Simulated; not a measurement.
**La2O3-type Th2N3**

The computed numbers are results of PBE with spin–orbit coupling (two-component spinors) in a plane-wave PAW code at 420 eV, Γ-centred 8×8×6 mesh, 0.05 eV Gaussian smearing. The datasets are the program's generated set soft_2.

```
Th N
1.0
     3.89587    0.00000    0.00000
    -1.94794    3.37392    0.00000
     0.00000    0.00000    6.16305
Th N
2 3
Cartesian
  0.0000 2.2493 1.5346
  1.9479 1.1246 4.6284
  0.0000 0.0000 0.0000
  0.0000 2.2493 3.9568
  1.9479 1.1246 2.2062
```

The start was a prototype's sites filled with these elements; the Crystallography Open Database holds the compound in this structure.

Cell and atoms are those of this level's equilibrium.

The cell has space group P-3m1 (read at 0.01 Å). In it the stress is -0.05, -0.05, -0.05, 0.00, 0.00, 0.00 GPa and the largest force component 0.001 eV/Å. Each change below starts from this cell, without further relaxation. Stress is in GPa, positive in compression, in the order xx, yy, zz, yz, xz, xy; energies are counted from the cell above and are free energies with the smearing's entropy, which match forces and stress in a metal.

**Question.** What happens when atom 1 (Th) is moved by 0.05 Å along z?

**Answer.** The energy changes by 18.4 meV per cell, and the force on it along the shift is -0.746 eV/Å (−F/u = 14.92 eV/Å²). Stress: 0.92, 0.92, 1.04, 0.00, 0.00, 0.00.
```
atom  Fx (eV/Å)     Fy      Fz
 Th1      0.000  0.000  -0.746
 Th2      0.000  0.000   0.530
  N3      0.000  0.000  -0.015
  N4      0.000  0.000   0.025
  N5      0.000  0.000   0.207
```
In a harmonic crystal the energy would rise by −½F·u = ½ × 14.92 × 0.05² eV = 18.7 meV, which matches.

**Question.** What stress follows from an engineering strain of -2 % in zz, atoms carried along?

**Answer.** 2.26, 2.26, 4.72, 0.00, 0.00, 0.00 GPa; the energy changes by 22.9 meV per cell.
| atom | Fx (eV/Å) | Fy | Fz |
| --- | --- | --- | --- |
| Th1 | 0.000 | 0.000 | -0.229 |
| Th2 | 0.000 | 0.000 | 0.229 |
| N3 | 0.000 | 0.000 | 0.000 |
| N4 | 0.000 | 0.000 | 0.085 |
| N5 | 0.000 | 0.000 | -0.085 |
The change of the stress over the strain gives a clamped-atom stiffness of about 239 GPa for this component, a secant value that lies under the elastic constant in tension and over it in compression, by several per cent for each per cent of strain.
In a harmonic crystal the energy would rise by V(½Cε² − σ₀ε), with σ₀ the stress of the unstrained cell, = 23.6 meV, close to the run's value; the rest has the sign of the anharmonic part, which a secant stiffness overstates.

Moving one Th draws its strongest response not from the nitrogen atoms bonded to it but from the other Th, which is pushed the same way with 0.530 eV/Å. This is probably electrostatic. The shift repeats in every cell, and the local field of a displaced, highly charged cation sublattice drives the other cations along with it, while on nitrogen the same field opposes the short-range repulsion. The near-zero force on N4, directly above the moved Th, would then reflect cancellation rather than a weak bond.

Compression along z pushes Th1 and N4 apart, so the axial Th–N contact resists shortening. Letting the atoms relax would shift part of the strain towards the N3 layer and bring the stiffness below the clamped 239 GPa.

Tetravalent thorium cannot balance three nitride ions per two metals, which suggests holes in the N 2p states. Oxygen on part of the anion sites would remove them, as in the related oxide nitride; these force and stress responses cannot tell whether real samples are oxygen-free.

Time and hardware: 3 timed runs behind this (inputs of 5 atoms) took 9.7 to 34 s of wall time each, on 8 threads (processor not recorded). The program was a development build.
